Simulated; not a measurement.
All numbers below come from DFT PBE, scalar-relativistic, plane waves, PAW. All cells share a 420 eV cutoff and Γ-centred k meshes spaced at most about 0.3 Å⁻¹ (2π included). No spin polarisation.

Each guess is relaxed in cell and atoms at zero pressure, on a coarse mesh first where it starts far from rest and then on a converged one. The steps can't lower the symmetry of the start, but it can rise. Energies are static (0 K, no zero-point motion).

Two unrelaxed guesses for PdPtS₄:

A.

```yaml
crystal:
  lattice:
    - [3.70606, 0.00000, 0.00000]
    - [-1.85303, 3.20954, 0.00000]
    - [0.00000, 0.00000, 10.54080]
  atoms:
    - { symbol: Pd, position: [0.00000, 0.00000, 0.00000] }
    - { symbol: Pt, position: [0.00000, 0.00000, 0.50000] }
    - { symbol: S, position: [0.33333, 0.66667, 0.11350] }
    - { symbol: S, position: [0.33333, 0.66667, 0.61350] }
    - { symbol: S, position: [0.66667, 0.33333, 0.38650] }
    - { symbol: S, position: [0.66667, 0.33333, 0.88650] }
```

B.

```yaml
crystal:
  lattice:
    - [3.70606, 0.00000, 0.00000]
    - [-1.85303, 3.20954, 0.00000]
    - [0.00000, 0.00000, 10.54081]
  atoms:
    - { symbol: Pd, position: [0.00000, 0.00000, 0.50000] }
    - { symbol: Pt, position: [0.00000, 0.00000, 0.00000] }
    - { symbol: S, position: [0.33333, 0.66667, 0.12500] }
    - { symbol: S, position: [0.33333, 0.66667, 0.62500] }
    - { symbol: S, position: [0.66667, 0.33333, 0.37500] }
    - { symbol: S, position: [0.66667, 0.33333, 0.87500] }
```

**Question.** Which guess leads to the lower structure, and by how much?

**Answer.** Both fall into one structure. A: P-3m1 at 20.9 Å³/atom → P-3m1 at 23.7 Å³/atom; B: P-3m1 at 20.9 Å³/atom → P-3m1 at 23.7 Å³/atom. Conventional cell: a = 3.567 Å, c = 12.891 Å. Pd has 6 S at 2.40 Å; Pt is surrounded by 6 S at 2.40 Å; S on its first site has 3 Pd at 2.40 Å; S on its second site has 3 Pt at 2.40 Å.

```xyz
6
Lattice="3.5669 0.0000 0.0000 -1.7834 3.0890 0.0000 0.0000 0.0000 12.8911" Properties=species:S:1:pos:R:3 pbc="T T T"
Pd    0.0000    0.0000    0.0000
Pt    0.0000    0.0000    6.4456
S     0.0000    2.0593    1.2325
S     0.0000    2.0593    7.6785
S     1.7834    1.0297    5.2126
S     1.7834    1.0297   11.6586
```

Ends held by symmetry can be saddle points. This end isn't the lowest form computed: that has space group P2_1/c (No. 14) and lies 31 meV/atom below it. No dispersion correction is applied, so the spacing and binding between layers, chains or molecules are poorly described. Spin–orbit coupling, which can matter for Pt, is left out. Some structure types and database cells were kept out of the candidates from the start, so a known form may be missing.
